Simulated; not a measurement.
**SCF questions for BiClO**

System: BiClO, a randomly packed, unrelaxed cell; the cell holds 6 atoms.

```yaml
crystal:
  lattice:
    - [6.47363, 0.85088, 0.89971]
    - [-0.88497, 4.15458, 0.22310]
    - [0.42900, 0.34366, 4.29506]
  atoms:
    - { symbol: Bi, position: [0.12922, 0.95025, 0.44743] }
    - { symbol: Bi, position: [0.90898, 0.46310, 0.07647] }
    - { symbol: O, position: [0.70513, 0.82132, 0.74322] }
    - { symbol: O, position: [0.30650, 0.44837, 0.63743] }
    - { symbol: Cl, position: [0.58200, 0.94532, 0.29376] }
    - { symbol: Cl, position: [0.44142, 0.45749, 0.08322] }
```

Site labels below count the atoms in this order, from 1.

The calculation used a development build ahead of 0.2.0, DFT, PBE, PAW, plane waves, scalar-relativistic.

```
Plane-wave cutoff : 420 eV
k-point mesh      : 3×5×5 (Γ-centred)
Occupations       : Fermi–Dirac smearing, 0.05 eV
Spin              : off
```

The starting density is a sum of atomic densities corrected by a trained network, so it is already close to self-consistency.

Default run: converged in 8 iterations, with no gap on the k-mesh. The search for lower states is off, and runs that name a mixer don't switch to direct minimisation.

**Question.** Change to Fermi–Dirac width 0.01 eV, no switch to direct minimisation (limit 50 iterations). Does it converge, and to what?

**Answer.** Converged in 11 iterations: free energy shifted by +4.7 meV/atom, zero-width estimate shifted by +0.9 meV/atom, forces change by up to 0.050 eV/Å.

**Question.** Change to iteration limit 15. Does it converge, and to what?

**Answer.** Converged in 8 iterations: the same free energy.

**Question.** Outcome with Broyden, β 0.3, history 4, no preconditioner (limit 50 iterations)?

**Answer.** Converged in 14 iterations: the same free energy.

**Question.** Change to cutoff 30 eV (limit 50 iterations). Does it converge, and to what?

**Answer.** Converged in 11 iterations: free energy shifted by +276413 meV/atom, so these numbers say nothing of the material, forces change by up to 10.724 eV/Å, pressure -866.7 GPa against 4.6.

**Question.** Rank these settings by the iterations they needed, fewest first.
A. Broyden, β 0.5, history 8, no preconditioner
B. iteration limit 15
C. Broyden, β 0.3, history 4, no preconditioner

**Answer.** B (8), A (10), C (14).

Launched as:
```sh
dft run input.yaml --threads 2 --pin off --max-ram 5120MiB --backend cpu --events-out ev --progress --plain --runs-dir out
```

Machine: 2 threads of Arm Neoverse V2, with other jobs on the host.

**Question.** Estimate the wall time and peak memory of the default run on this machine.

**Answer.** 7.9 s, 0.4 GiB (8 iterations, 38 k-points after symmetry).
